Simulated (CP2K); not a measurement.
Crystal: CrN.

```
CELL_PARAMETERS angstrom
2.50869 0.00000 0.00000
0.00000 2.50869 0.00000
0.00000 0.00000 2.50869
ATOMIC_POSITIONS crystal
Cr 0.50000 0.50000 0.50000
N 0.00000 0.00000 0.00000
```

The cell was built by a generator and needn't be a form met in nature.

Base run:

* Program: CP2K 2026.2
* Functional: PBE
* Potentials or basis: GTH_POTENTIALS Cr GTH-PBE-q14; POTENTIAL_UZH N GTH-PBE-q5; TZVP-MOLOPT-SR-GTH, TZVP-MOLOPT-PBE-GTH basis
* Density cutoff: 9184 eV
* k mesh: 11 × 11 × 11
* Occupations: fermi-dirac, width 0.05 eV
* Spin: collinear spin, ferromagnetic start
* Starting moments: [3.0, 0.0] μB

Its results: pressure 1.7 GPa; site moments Cr +1.22; N -0.27 μB.

**Question.** The run is repeated on the same cell with these changes: functional from PBE to LDA. What comes out?

**Answer.** Pressure -17.6 GPa; site moments Cr +1.04; N -0.16 μB.

LDA binds more tightly than PBE, so the same cell stands under less pressure.

Caveats: the basis of atomic orbitals isn't converged, which shifts pressures, moduli and gaps; a cell with one magnetic atom can't hold antiferromagnetic order, which such compounds often take; the potentials were made for another functional, which shifts forces and pressure (some runs).

Timing: of two timed runs behind this (inputs of 2 atoms), the shorter needed 4.9 min of wall time and the longer 5.7 min, on one thread of Arm Neoverse V1. Launch command: `OMP_NUM_THREADS=1 cp2k.psmp -i crn_charges.inp -o crn_charges.out`. The hosts were shared with other jobs.
